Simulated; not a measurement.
MgGeP2, ordered on the zincblende lattice (I-42d) with 8 atoms a cell, relaxed with r2SCAN. The symmetry is I-42d (No. 122, tetragonal); conventional cell a = 5.761 Å, c = 10.630 Å, 22.05 Å³ an atom. Mg is surrounded by 4 P at 2.54 Å; P is surrounded by 2 Ge at 2.33 Å and 2 Mg at 2.54 Å; Ge is surrounded by 4 P at 2.33 Å.

```
CELL_PARAMETERS angstrom
-2.88058 2.88058 5.31494
2.88058 -2.88058 5.31494
2.88058 2.88058 -5.31494
ATOMIC_POSITIONS crystal
Mg 0.00000 0.00000 0.00000
P 0.37500 0.40535 0.53035
Mg 0.75000 0.25000 0.50000
P 0.15535 0.62500 0.03035
Ge 0.50000 0.50000 0.00000
P 0.87500 0.84465 0.46965
Ge 0.25000 0.75000 0.50000
P 0.59465 0.12500 0.96965
```

The questions ask for values computed with a PAW code on this geometry. No magnetic order. The prototype was imposed, so other structures may be more stable.

Task: Is there a gap with PBE, and of what kind?

Result: The PBE gap is direct at Γ: 1.48 eV.

Task: How does the gap change from PBE to PBE+SOC (6×6×6)?

Result: With PBE+SOC the gap is 1.48 eV and direct, at Γ. The gap differs by 0.00 eV from PBE's.

Task: Estimate the gap with r2SCAN on 6×6×6.

Result: The r2SCAN gap is direct at Γ: 1.74 eV. The gap differs by +0.26 eV from PBE's.

Task: How does the gap change from PBE to HSE06 (4×4×4)?

Result: With HSE06 the gap is 2.12 eV and direct, at Γ. The gap differs by +0.64 eV from PBE's.

Task: What does PBE0 give for the gap (4×4×4 mesh)?

Result: With PBE0 the gap is 2.77 eV and direct, at Γ. The gap differs by +1.29 eV from PBE's.

Task: What are ε∞ and the Born charges with r2SCAN?

Result: The clamped-ion dielectric constant comes out as 8.18 along x and y, 8.79 along z. Born charges, averaged over directions: Mg +1.91, P -2.09, Ge +2.28 e. The program notes that the ground state's band table doesn't vouch for all the bands that the response reads.

Only the levels marked +SOC include spin-orbit coupling.

The meshes of the hybrids are coarse, so their gaps aren't converged to the digits shown.
